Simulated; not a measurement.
# Forms of BiTe3: one energy to predict

Theory: DFT PBE, scalar-relativistic, plane waves, PAW. All cells share a 420 eV cutoff and Γ-centred k meshes spaced about 0.3 Å⁻¹ or finer (0.25 for metals, 2π included). No spin polarisation.

All energies are static (0 K, no zero-point motion). Rows are sorted by volume; energies count from the lowest form computed. Coordination counts Te atoms around Bi (those within 1.25 times the shortest such distance or 1.15 times the sum of covalent radii, 1.27 where that leaves under three).

| row | form | source | atoms | coordination | V (Å³/atom) | gap on mesh (eV) | ΔE (meV/atom) |
| --- | --- | --- | --- | --- | --- | --- | --- |
| 1 | P4/mmm | invented | 4 | Bi 4 | 33.5 | 0 | 107 |
| 2 | Im-3m | invented | 4 | Bi 6 | 33.5 | 0 | 80 |
| 3 | R-3m | invented | 4 | Bi 6 | 33.6 | 0 | ? |
| 4 | Cmcm | invented | 8 | Bi 6 | 34.1 | 0 | 36 |
| 5 | R-3m | invented | 8 | Bi 6 | 35.5 | 0.40 | 0 |

The cell of row 3:

```xyz
4
Lattice="2.3011 1.3286 7.3228 -2.3011 1.3286 7.3228 0.0000 -2.6571 7.3228" Properties=species:S:1:pos:R:3 pbc="T T T"
Bi    0.0000    0.0000    0.0000
Te    0.0000    0.0000    5.5129
Te    0.0000    0.0000   10.9841
Te    0.0000    0.0000   16.4554
```

Problem. How far above the lowest form does the open row lie?

Solution. 105 meV/atom, which puts it above row 2 and level, within the accuracy, with row 1. Counting Te atoms around Bi, row 3 and the lowest form (row 5) both have Bi 6.

An observed structure of this formula, if there is one, may be missing.

The k mesh leaves some 4 meV/atom of noise in the energy of each metallic cell. Weakly bound directions are ill-defined at this level, which has no dispersion term (R-3m at 35.5 Å³/atom), and this can change margins and order among such cells. These runs have no spin–orbit coupling, which can matter for Bi and Te. Kohn–Sham gaps at this level usually fall short of measured ones. The missing spin–orbit coupling can work the other way here. In Im-3m, R-3m at 33.6 Å³/atom, P4/mmm an odd number of electrons in the primitive cell allows no gap without spin; a larger cell or a magnetic state could open one. Cells relaxed within their symmetry can be saddle points. Some candidate types were left out of the draw beforehand, so a known form may be missing.

Six Te neighbours around Bi do not in themselves make a form favourable: row 3 shares that count with the lowest form yet lies 105 meV/atom above it. The difference probably lies largely in the tellurium sublattice. In the printed cell, Bi and Te layers stack in a slightly distorted simple-cubic arrangement, with Te–Te contacts slightly longer than the Bi–Te ones and well beyond a normal Te–Te single bond. Tellurium's p electrons are thus spread over many equivalent contacts instead of forming short, strong bonds, a pattern typically prone to Peierls-like distortion. The gap of 0.40 eV in row 5 suggests that its structure separates bonding from antibonding states more effectively. A doubled formula unit permits this but does not ensure it, since row 4 is also metallic. Nor does energy simply fall with volume, as row 3 lies above the slightly denser row 2. Being lowest here does not make row 5 a stable compound, because decomposition into Bi2Te3 and elemental Te, the natural competitor at this composition, was not tested.

Run times: 10 of the runs behind this (inputs of 4 to 8 atoms; 1 unconverged or failed) lasted 9.2 s to 9.3 min of wall time each (median 96 s), on 1 to 4 threads of Intel Xeon Platinum 8259CL (Skylake/Cascade Lake). Launch command of the longest: `dft run input.yaml --threads 1 --pin off --max-ram 2560MiB --backend cpu --events-out ev --progress --plain --runs-dir out`. The hosts were shared, and the program was a development build.
